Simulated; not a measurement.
All numbers below come from an electronic-structure code, DFT PBE, scalar-relativistic, plane waves, PAW. All cells share a 420 eV cutoff and Γ-centred k meshes spaced at most about 0.3 Å⁻¹ (about 0.25 or finer for metals, 2π included). No spin polarisation in the final relaxations.

All energies are static (0 K, no zero-point motion). All come from trial cells, and lower structures may exist.

**Question.** Which of these relaxed structures of SrAgB is the lowest in energy?
1.

```
Sr Ag B
1.0
     5.88085    0.00000    0.00000
     0.00000    2.06876    5.63307
     0.00000   -2.06876    5.63307
Sr Ag B
2 2 2
Direct
  0.50000 0.38128 0.38128
  0.00000 0.06902 0.06902
  0.00000 0.33654 0.33654
  0.50000 0.67871 0.67871
  0.13685 0.76622 0.76622
  0.86315 0.76622 0.76622
```

2.

```
Sr Ag B
1.0
     3.97543    0.00000    0.00000
     0.00000    3.97543    0.00000
     0.00000    0.00000    8.88593
Sr Ag B
2 2 2
Direct
  0.50000 0.00000 0.70065
  0.00000 0.50000 0.29935
  0.00000 0.00000 0.00000
  0.50000 0.50000 0.00000
  0.00000 0.50000 0.85843
  0.50000 0.00000 0.14157
```

3.

```
Sr Ag B
1.0
     4.01811    0.00000    0.00000
    -2.00905    3.47978    0.00000
     0.00000    0.00000    4.51743
Sr Ag B
1 1 1
Direct
  0.00000 0.00000 0.00000
  0.33333 0.66667 0.50000
  0.66667 0.33333 0.50000
```

4.

```
Sr Ag B
1.0
     4.19973    0.00000    0.00000
     0.00000    4.28236    0.00000
     0.00000    0.00000    4.48295
Sr Ag B
1 1 1
Direct
  0.50000 0.50000 0.00000
  0.50000 0.00000 0.50000
  0.00000 0.00000 0.50000
```

**Answer.** 1. It has space group Amm2 (No. 38); the next, 3, with space group P-6m2 (No. 187), lies 228 meV/atom higher. Counting B atoms around Ag and Sr (those within 1.25 times the shortest such distance or 1.15 times the sum of covalent radii; a plus sign parts nearer from farther groups; a slash parts the counts of unlike sites), the lowest has Sr 4/4+2, Ag 2/4 and the next has Sr 6, Ag 3. The lowest holds B–B pairs (shortest 1.61 Å); in the next the shortest B–B distance is 4.02 Å. Even the lowest lies +0.13 eV/atom against the elements.

Cells relaxed within their symmetry can be saddle points. Some types were kept out of the candidates beforehand, so the set may lack a known form.

Run times: 4 of the runs behind this (PBE cell relaxation; inputs of 3 to 6 atoms) needed 61 s to 4.8 min of wall time each, on one thread of Intel Xeon Platinum 8259CL (Skylake/Cascade Lake). Launch command: `dft run input.yaml --threads 1 --pin off --max-ram 2560MiB --backend cpu --events-out ev --progress --plain --runs-dir out`. The hosts were shared, and the program was a development build.
